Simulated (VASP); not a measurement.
# SnS (Fm-3m) in VASP: notebook

One crystal, SnS, is run at these levels: LDA; tasks: single point.

Program: VASP 6.6.1. These are calculated values, not measurements. Logs are shortened: lines on timing, memory, paths and dates and some standing lists are left out, and cuts for length are marked.

### 1 The crystal as given

It takes space group Fm-3m (No. 225, cubic). Conventional cell: a = 5.680 Å, b = 5.680 Å, c = 5.680 Å, α = 90.00°, β = 90.00°, γ = 90.00°. Sn (site symmetry m-3m) has 6 S at 2.84 Å as nearest neighbours. S (site symmetry m-3m) has 6 Sn at 2.84 Å as nearest neighbours.

Measurements of this composition are mostly on another form, of space group No. 62.

### 2 Single point, LDA

Contents of INCAR:

```
SYSTEM = SnS
PREC     = Accurate       ! precision mode
ENCUT    = 520            ! plane-wave cutoff, eV
EDIFF    = 1E-6           ! SCF threshold, eV
ISMEAR   = 0              ! smearing method
SIGMA    = 0.02           ! smearing width, eV
LREAL    = .FALSE.        ! projectors in reciprocal space
LASPH    = .TRUE.         ! aspherical terms in the spheres
NELM     = 80             ! most SCF steps
ALGO     = Normal         ! electronic algorithm
ISIF     = 2              ! what is computed and relaxed
LWAVE    = .FALSE.        ! write WAVECAR
LCHARG   = .FALSE.        ! write CHGCAR
NBANDS   = 17             ! bands
```

Contents of KPOINTS:

```
Automatic mesh
0
G
  8 8 8
  0 0 0
```

Contents of POSCAR:

```
SnS
1.0
    0.0000000000      2.8400000000      2.8400000000
    2.8400000000      0.0000000000      2.8400000000
    2.8400000000      2.8400000000      0.0000000000
Sn S
1 1
Direct
    0.0000000000      0.0000000000      0.0000000000
    0.5000000000      0.5000000000      0.5000000000
```

Potentials or basis: VASP PAW LDA potentials, release 64 (Sn_d, S).

Run with:

```bash
> cat potpaw_LDA.64/Sn_d/POTCAR potpaw_LDA.64/S/POTCAR > POTCAR
> mpirun -np 1 vasp_std > vasp.out
```

OUTCAR:

```text
SYSTEM = SnS
   PREC = Accurate
   ENCUT = 520
   EDIFF = 1E-6
   ISMEAR = 0
   LREAL = .FALSE.
   LASPH = .TRUE.
   NELM = 80
   ISIF = 2

 ion  position               nearest neighbor table
   1  0.000  0.000  0.000-   2 2.84   2 2.84   2 2.84   2 2.84   2 2.84   2 2.84
   2  0.500  0.500  0.500-   1 2.84   1 2.84   1 2.84   1 2.84   1 2.84   1 2.84

  LATTYP: Found a face centered cubic cell.
 ALAT       =     5.6800000000

  Lattice vectors:

 A1 = (   0.0000000000,   2.8400000000,   2.8400000000)
 A2 = (   2.8400000000,   0.0000000000,   2.8400000000)
 A3 = (   2.8400000000,   2.8400000000,   0.0000000000)

Analysis of symmetry for initial positions (statically):
=====================================================================
 Subroutine PRICEL returns:
 Original cell was already a primitive cell.

 Routine SETGRP: Setting up the symmetry group for a
 face centered cubic supercell.

 Subroutine GETGRP returns: Found 48 space group operations
 (whereof 48 operations were pure point group operations)
 out of a pool of 48 trial point group operations.

The static configuration has the point symmetry O_h .

Analysis of symmetry for dynamics (positions and initial velocities):
=====================================================================
 Subroutine PRICEL returns:
 Original cell was already a primitive cell.

 Routine SETGRP: Setting up the symmetry group for a
 face centered cubic supercell.

 Subroutine GETGRP returns: Found 48 space group operations
 (whereof 48 operations were pure point group operations)
 out of a pool of 48 trial point group operations.

The dynamic configuration has the point symmetry O_h .

 Subroutine INISYM returns: Found 48 space group operations
 (whereof 48 operations are pure point group operations),
 and found     1 'primitive' translations

----------------------------------------------------------------------------------------

                                     Primitive cell

  volume of cell :      45.8126

  direct lattice vectors                    reciprocal lattice vectors
     0.000000000  2.840000000  2.840000000    -0.176056338  0.176056338  0.176056338
     2.840000000  0.000000000  2.840000000     0.176056338 -0.176056338  0.176056338
     2.840000000  2.840000000  0.000000000     0.176056338  0.176056338 -0.176056338

  length of vectors
     4.016366517  4.016366517  4.016366517     0.304938522  0.304938522  0.304938522

  position of ions in fractional coordinates (direct lattice)
     0.000000000  0.000000000  0.000000000
     0.500000000  0.500000000  0.500000000

  ion indices of the primitive-cell ions
   primitive index   ion index
                 1           1
                 2           2

----------------------------------------------------------------------------------------

 KPOINTS: Automatic mesh

Automatic generation of k-mesh.
 Grid dimensions read from file:
 generate k-points for:    8    8    8

 Generating k-lattice:

  Cartesian coordinates                     Fractional coordinates (reciprocal lattice)
    -0.022007042  0.022007042  0.022007042     0.125000000  0.000000000  0.000000000
     0.022007042 -0.022007042  0.022007042     0.000000000  0.125000000  0.000000000
     0.022007042  0.022007042 -0.022007042     0.000000000  0.000000000  0.125000000

  Length of vectors
     0.038117315  0.038117315  0.038117315

  Shift w.r.t. Gamma in fractional coordinates (k-lattice)
     0.000000000  0.000000000  0.000000000

 Subroutine IBZKPT returns following result:
 ===========================================

 Found     29 irreducible k-points:

 Following reciprocal coordinates:
            Coordinates               Weight
  0.000000  0.000000  0.000000      1.000000
  0.125000  0.000000  0.000000      8.000000
  0.250000  0.000000  0.000000      8.000000
  0.375000  0.000000  0.000000      8.000000
  0.500000  0.000000  0.000000      4.000000
  0.125000  0.125000  0.000000      6.000000
[... 16 lines left out ...]
  0.500000  0.250000  0.125000     48.000000
 -0.375000  0.250000  0.125000     24.000000
 [... further k-points ...]
   k-points           NKPTS =     29   k-points in BZ     NKDIM =     29   number of bands    NBANDS=     17
   number of dos      NEDOS =    301   number of ions     NIONS =      2
   total plane-waves  NPLWV =  27000
   dimension x,y,z NGX =    30 NGY =   30 NGZ =   30
   dimension x,y,z NGXF=    60 NGYF=   60 NGZF=   60
   ions per type =               1   1
   NGX,Y,Z   is equivalent  to a cutoff of  12.42, 12.42, 12.42 a.u.
   NGXF,Y,Z  is equivalent  to a cutoff of  24.84, 24.84, 24.84 a.u.
 SYSTEM =  SnS
   PREC   = accura    normal or accurate (medium, high low for compatibility)
   ISTART =      0    job   : 0-new  1-cont  2-samecut
   ICHARG =      2    charge: 1-file 2-atom 10-const
   ISPIN  =      1    spin polarized calculation?
   LNONCOLLINEAR =      F non collinear calculations
   LSORBIT =      F    spin-orbit coupling
   LASPH  =      T    aspherical Exc in radial PAW
   ENCUT  =  520.0 eV  38.22 Ry    6.18 a.u.   7.47  7.47  7.47*2*pi/ulx,y,z
   NELM   =     80;   NELMIN=  2; NELMDL= -5     # of ELM steps
   EDIFF  = 0.1E-05   stopping-criterion for ELM
   LREAL  =      F    real-space projection
   EDIFFG = 0.1E-04   stopping-criterion for IOM
   NSW    =      0    number of steps for IOM
   IBRION =     -1    ionic relax: 0-MD 1-quasi-New 2-CG
   NFREE  =      0    steps in history (QN), initial steepest desc. (CG)
   ISIF   =      2    stress and relaxation
   ISYM   =      2    0-nonsym 1-usesym 2-fastsym
   POTIM  = 0.5000    time-step for ionic-motion
   TEBEG  =    0.0;   TEEND  =   0.0 temperature during run
   PSTRESS=    0.0 pullay stress
   NELECT =      20.0000    total number of electrons
   NUPDOWN=      -1.0000    fix difference up-down
   EMIN   =  10.00;   EMAX   =-10.00  energy-range for DOS
   EFERMI =   0.00;   METHOD = LEGACY
   ISMEAR =     0;   SIGMA  =   0.02  broadening in eV -4-tet -1-fermi 0-gaus
   EFERMI_NEDOS =   21; number of points for ismear=-14 and -15
   IALGO  =     38    algorithm
   IMIX   =      4    mixing-type and parameters
     AMIX     =   0.40;   BMIX     =  1.00
     AMIX_MAG =   1.60;   BMIX_MAG =  1.00
  volume/ion in A,a.u.               =      22.91       154.58
  Fermi-wavevector in a.u.,A,eV,Ry     =   1.241909  2.346868 20.984787  1.542338
  Thomas-Fermi vector in A             =   2.376287
   LORBIT       =      0    0 simple, 1 ext, 2 COOP (PROOUT), +10 PAW based schemes
   GGA     = CA    functional components
   LHFCALC =     F    Hartree Fock is set to
   AEXX    =    0.0000 exact exchange contribution
   IVDW    =     0    specifies the selected vdW correction
   LEPSILON=     F    determine dielectric tensor
   LRPA    =     F    only Hartree local field effects (RPA)
 non-spin polarized calculation
 Gauss-broadening in eV      SIGMA  =   0.02
  energy-cutoff  :      520.00
  volume of cell :       45.81
 maximum number of plane-waves:      1249
 NGX is ok and might be reduce to    30
   NGX = 15   NGY = 15   NGZ = 15

 number of electron      20.0000000 magnetization

 Free energy of the ion-electron system (eV)
  ---------------------------------------------------
  ext. energy  EPLUGINS =         0.00000000
  ---------------------------------------------------
  free energy    TOTEN  =       -10.04914629 eV

  energy without entropy =      -10.04914629  energy(sigma->0) =      -10.04914629

 E-fermi :   7.1489     XC(G=0): -10.4168

 val. band max:        7.0108540404   @ k =   0.5000   0.0000   0.0000
 cond. band min:       7.7415086846   @ k =  -0.3750   0.1250   0.0000
 fundamental gap:      0.7306546442
 Fermi energy:         7.1489142884

 k-point     1 :       0.0000    0.0000    0.0000
  band No.  band energies     occupation
      1     -14.3798      2.00000
      2     -14.3798      2.00000
      3     -14.3798      2.00000
      4     -14.3787      2.00000
      5     -14.3787      2.00000
      6      -7.2903      2.00000
[... 9 lines left out ...]
     16      12.9827      0.00000
     17      15.3964      0.00000

 k-point     2 :       0.1250    0.0000    0.0000
  band No.  band energies     occupation
      1     -14.3812      2.00000
      2     -14.3812      2.00000
      3     -14.3792      2.00000
      4     -14.3757      2.00000
      5     -14.3757      2.00000
      6      -7.1479      2.00000
[... 9 lines left out ...]
     16      13.4264      0.00000
     17      16.6417      0.00000

 k-point     3 :       0.2500    0.0000    0.0000
  band No.  band energies     occupation
      1     -14.3865      2.00000
      2     -14.3865      2.00000
      3     -14.3778      2.00000
      4     -14.3665      2.00000
      5     -14.3665      2.00000
      6      -6.7546      2.00000
[... 9 lines left out ...]
     16      14.4345      0.00000
     17      19.0353      0.00000

 k-point     4 :       0.3750    0.0000    0.0000
  band No.  band energies     occupation
      1     -14.3918      2.00000
      2     -14.3918      2.00000
      3     -14.3766      2.00000
      4     -14.3571      2.00000
      5     -14.3571      2.00000
      6      -6.2520      2.00000
[... 9 lines left out ...]
     16      15.9415      0.00000
     17      19.2478      0.00000
[... 343 lines left out ...]
      1     -14.3978      2.00000
      2     -14.3815      2.00000
      3     -14.3794      2.00000
      4     -14.3629      2.00000
      5     -14.3593      2.00000
      6      -6.4285      2.00000
[... 9 lines left out ...]
     16      16.7991      0.00000
     17      17.2241      0.00000

 k-point    23 :       0.5000    0.2500    0.1250
  band No.  band energies     occupation
      1     -14.4029      2.00000
      2     -14.3829      2.00000
      3     -14.3759      2.00000
      4     -14.3597      2.00000
      5     -14.3545      2.00000
      6      -5.9883      2.00000
[... 9 lines left out ...]
     16      17.3171      0.00000
     17      18.6155      0.00000

 k-point    24 :      -0.3750    0.2500    0.1250
  band No.  band energies     occupation
      1     -14.4048      2.00000
      2     -14.3847      2.00000
      3     -14.3704      2.00000
      4     -14.3623      2.00000
      5     -14.3516      2.00000
      6      -5.7684      2.00000
[... 9 lines left out ...]
     16      18.1190      0.00000
     17      18.4067      0.00000

 [... further k-points ...]
[... 5 lines left out ...]
  --------------------------------------------------------------------------------------
  -------------------------------------------------------------------------------------
  Total        0.1107806      0.1107806      0.1107806      0.0000000      0.0000000      0.0000000
  in kB        3.8742638      3.8742638      3.8742638      0.0000000      0.0000000      0.0000000
  external PRESSURE =       3.8742638 kB  Pullay stress =       0.0000000 kB

 VOLUME and BASIS-vectors are now :
 -----------------------------------------------------------------------------
  energy-cutoff  :      520.00
  volume of cell :       45.81
      direct lattice vectors                 reciprocal lattice vectors
     0.000000000  2.840000000  2.840000000    -0.176056338  0.176056338  0.176056338
     2.840000000  0.000000000  2.840000000     0.176056338 -0.176056338  0.176056338
     2.840000000  2.840000000  0.000000000     0.176056338  0.176056338 -0.176056338

 POSITION                                       TOTAL-FORCE (eV/Angst)
 -----------------------------------------------------------------------------------
      0.00000      0.00000      0.00000        -0.000000     -0.000000      0.000000
      2.84000      2.84000      2.84000         0.000000      0.000000     -0.000000
 -----------------------------------------------------------------------------------
    total drift:                               -0.000000      0.000000      0.000000

  FREE ENERGIE OF THE ION-ELECTRON SYSTEM (eV)
  ---------------------------------------------------
  free  energy   TOTEN  =       -10.0491462861 eV

  energy  without entropy=      -10.0491462861  energy(sigma->0) =      -10.04914629
```

It took 8.7 s on 1 thread of Intel Xeon 6975P-C (Granite Rapids), shared host; peak memory 0.15 GiB.

Results:

* Free energy: -10.0491 eV
* Pressure: 0.4 GPa
* Band gap on the k mesh: 0.73 eV, indirect (least direct gap 0.83 eV)

Caveat: spin-orbit coupling is left out, which moves the levels of the heavy elements. A k mesh can miss the band edges.

### 3 Single point, LDA

Contents of INCAR:

```
SYSTEM = SnS
ALGO = Fast
EDIFF = 1E-7
ENCUT = 520
ISIF = 2
ISMEAR = 0
LASPH = .TRUE.
LCHARG = .FALSE.
LREAL = .FALSE.
LWAVE = .FALSE.
NBANDS = 17
NELM = 80
PREC = Accurate
SIGMA = 0.05
```

Contents of KPOINTS:

```
k-points
0
G
  6 6 6
  0 0 0
```

POSCAR is that of step 2.

Potentials or basis: VASP PAW LDA potentials, release 64 (Sn_d, S).

Run with:

```bash
> cat potpaw_LDA.64/Sn_d/POTCAR potpaw_LDA.64/S/POTCAR > POTCAR
> mpirun -np 1 vasp_std > vasp.out
```

Run time: 7.2 s. Hardware: 1 thread of Intel Xeon 6975P-C (Granite Rapids), shared host; peak memory 0.14 GiB.

The run converged. Its results:

```
Free energy            : -10.0730 eV
Pressure               : -0.1 GPa
Band gap on the k mesh : 1.01 eV, direct
```

Levels at points of the mesh, in eV from the valence-band top:
```tsv
k point	band 7	band 8	band 9	band 10	band 11	band 12	band 13	band 14
(0.00, 0.00, 0.00)	-4.53	-2.64	-2.64	-2.64	5.13	5.13	5.13	5.97
(0.50, 0.00, 0.00)	-8.55	-2.40	-2.40	0.00	1.01	1.45	1.45	8.51
(0.50, 0.50, 0.00)	-6.21	-5.82	-4.16	-4.16	2.87	5.85	5.85	5.93
```

Caveat: spin-orbit coupling is left out, which moves the levels of the heavy elements. A k mesh can miss the band edges.
